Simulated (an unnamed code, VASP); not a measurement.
## One calculation of Zr4B, two programs

```
Zr B
1.0
     2.89394    0.00000    0.00000
    -1.44697    2.50623    0.00000
     0.00000    0.00000    9.30542
Zr B
4 1
Direct
  0.33333 0.66667 0.86586
  0.33333 0.66667 0.37680
  0.66667 0.33333 0.13414
  0.66667 0.33333 0.62320
  0.00000 0.00000 0.00000
```

Change from the starting cell: species swapped into the Co4H type (P-3m1, No. 164).

Alike in both runs: task relaxation of cell and atoms; functional PBE; k mesh 6 × 6 × 2; occupations gaussian, width 0.1 eV; no spin polarisation.

```csv
,VASP,unnamed code
version,VASP 6.6.1,unnamed code
potentials or method,"VASP PAW PBE potentials, release 64 (Zr_sv, B)","scalar-relativistic, plane waves, PAW"
plane-wave cutoff (eV),600,420
valence electrons in the cell,51,51
```

|  | VASP | unnamed code | unnamed code less VASP |
| --- | --- | --- | --- |
| gap on the k mesh at the Fermi level, each at its own relaxed structure (eV) | none | none | - |
| relaxed volume (Å³/atom) | 20.68 | 20.65 | -0.024 |
| relaxed cell length with the largest relative difference (Å) | 10.548 | 10.535 | -0.0124 |
| energy change over the relaxation (meV/atom) | -1379 | -1375 | +4.4 |

A gap of «none» marks a metal or a gap that the smearing closes.

Caveats: the k mesh is coarse (spacing up to 0.42 Å⁻¹), so the values aren't converged; the volume moved by over 15 % (VASP).

Time and hardware:

- unnamed code: 20 s of wall time on 1 thread of an Intel Xeon Platinum 8259CL (Skylake/Cascade Lake), started by `dft run input.yaml --threads 1 --pin off --max-ram 2560MiB --backend cpu --events-out ev --progress --plain --runs-dir out`.

Each time is that of a single run on a shared host, so it is rough. The unnamed code's time covers its whole relaxation, of 9 steps. The unnamed code was a development build.
